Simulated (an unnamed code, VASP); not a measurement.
One calculation of Se, two programs

POSCAR

```
Se
1.0
   -1.9358315996      1.9358315996      1.9358315996
    1.9358315996     -1.9358315996      1.9358315996
    1.9358315996      1.9358315996     -1.9358315996
Se
1
Direct
    0.0000000000      0.0000000000      0.0000000000
```

File INCAR.step1:

```
SYSTEM = Se
  PREC = Accurate
  ENCUT = 600
  ISMEAR = 0
  SIGMA = 0.1
  LREAL = .False.
  LASPH = .True.
  NELM = 100
  GGA = PE
  ALGO = Normal
  EDIFF = 1E-4
  LWAVE = .True.
  LCHARG = .False.
```

The input INCAR.step2:

```
SYSTEM = Se
  PREC = Accurate
  ENCUT = 600
  EDIFF = 1E-6
  ISMEAR = 0
  SIGMA = 0.1
  LREAL = .False.
  LASPH = .True.
  NELM = 100
  ALGO = Normal
  ISIF = 3
  LWAVE = .False.
  LCHARG = .False.
  METAGGA = R2SCAN
  LMIXTAU = .True.
  IBRION = 2
  NSW = 90
  EDIFFG = -0.04
  ISTART = 1
```

File KPOINTS:

```
regular mesh
0
Gamma
  6 6 6
  0 0 0
```

Input for the unnamed code:

```yaml
crystal:
  lattice:
    - [-1.9358315996, 1.9358315996, 1.9358315996]
    - [1.9358315996, -1.9358315996, 1.9358315996]
    - [1.9358315996, 1.9358315996, -1.9358315996]
  atoms:
    - { symbol: Se, position: [0.0, 0.0, 0.0] }
basis:
  ecutwfc: 500
kpoints:
  mp_grid: { grid: [6, 6, 6] }
hamiltonian:
  xc: r2scan
scf:
  occupations: { method: gaussian, width: 0.1 }
  lower_state_search: "off"
output:
  forces: true
  stress: true
  eigenvalues: true
relax:
  adjacent_minimum: "off"
  f_tol: 0.04
  max_steps: 70
  cell: { stress_tol: 0.4 }
```

Alike in both runs: task relaxation of cell and atoms; functional r2SCAN; k mesh 6 × 6 × 6; occupations gaussian, width 0.1 eV; no spin polarisation.

|  | VASP | unnamed code |
| --- | --- | --- |
| version | VASP 6.6.1 | unnamed code |
| potentials or method | VASP PAW PBE potentials, release 64 (Se) | scalar-relativistic, plane waves, PAW |
| plane-wave cutoff (eV) | 600 | 500 |
| valence electrons in the cell | 6 | 16 |

VASP gave:

```
gap on the k mesh at the Fermi level, each at its own relaxed structure (eV) : none
relaxed volume (Å³/atom)                                                     : 20.08
relaxed cell length with the largest relative difference (Å)                 : 2.966
energy change over the relaxation (meV/atom)                                 : -443
```

Question: What did the unnamed code give for the same quantities?

Answer: gap on the k mesh at the Fermi level, each at its own relaxed structure (eV): none; relaxed volume (Å³/atom): 20.12; relaxed cell length with the largest relative difference (Å): 2.968; energy change over the relaxation (meV/atom): -439.

A gap of «none» marks a metal or a gap that the smearing closes. The two sets of potentials don't hold the same shells in valence.

Caveats: the k mesh is coarse (spacing up to 0.38 Å⁻¹), so the values aren't converged; the volume moved by over 15 %; the PAW data sets were made with another functional, which shifts forces and pressure a little (VASP).
